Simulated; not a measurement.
# Sn (square sheet): a single-point run

The task is a single-point run on Sn (square sheet).

Method: DFT, PBE, all-electron LAPW, scalar-relativistic.

### 1 The system as given

The structure is tetragonal, space group P4/mmm (No. 123). Conventional cell: a = 2.971 Å, b = 2.971 Å, c = 16.000 Å, α = 90.00°, β = 90.00°, γ = 90.00°. Around Sn (site symmetry 4/mmm) lie 4 Sn at 2.97 Å.

Structure file:

```
CELL_PARAMETERS angstrom
2.97079 0.00000 0.00000
0.00000 2.97079 0.00000
0.00000 0.00000 16.00000
ATOMIC_POSITIONS crystal
Sn 0.00000 0.00000 0.50000
```

### 2 The run

File input.yaml:

```yaml
crystal:
  lattice:
    - [2.9707898472, 0.0, 0.0]
    - [0.0, 2.9707898472, 0.0]
    - [0.0, 0.0, 16.0]
  atoms:
    - { symbol: Sn, position: [0.0, 0.0, 0.5] }
kpoints:
  mp_grid: { grid: [10, 10, 1] }
  band_path:
    path:
      - [0.0, 0.0, 0.0]
      - [0.0, 0.5, 0.0]
      - [0.5, 0.5, 0.0]
      - [0.0, 0.0, 0.0]
      - [0.0, 0.0, 0.5]
      - [0.0, 0.5, 0.5]
      - [0.5, 0.5, 0.5]
      - [0.0, 0.0, 0.5]
      - [0.0, 0.5, 0.0]
    npoints: 14
scf:
  occupations: { method: fixed }
  max_iter: 50
hamiltonian:
  xc: pbe
  pseudopotentials: { kind: all_electron, lapw: { basis_error: 0.001 } }
output:
  forces: true
  stress: true
  eigenvalues: true
  populations: true
efield:
  axis: 3
  amplitude: 0
  dipole_correction: true
```

On the command line:

```
> dft run input.yaml --threads 1 --pin off --max-ram 3584MiB --backend cpu --events-out ev --progress --plain --runs-dir out
```

**Question.** How will this run end, and is anything wrong with its input?

This run ends as converged, with warnings (band overlap at count, metallic iterate, unresolved pair at count). Its log warns: «a fill by count may have filled part of one level: at k-index 20 the highest filled band, -2.184910 eV, and the lowest empty band, -2.184910 eV ...»

The suspect setting: scf.occupations.method is fixed; scf.occupations.width is missing. What could go wrong: fixed occupations where they can't hold. The run converged, but that does not make its result sound.

To check: set scf.occupations.method to fermi_dirac and scf.occupations.width to 0.02.

Cost: two timed runs behind this needed 20 s of wall time each, on one thread of Intel Xeon Platinum 8259CL (Skylake/Cascade Lake). The hosts were shared, and the program was a development build.
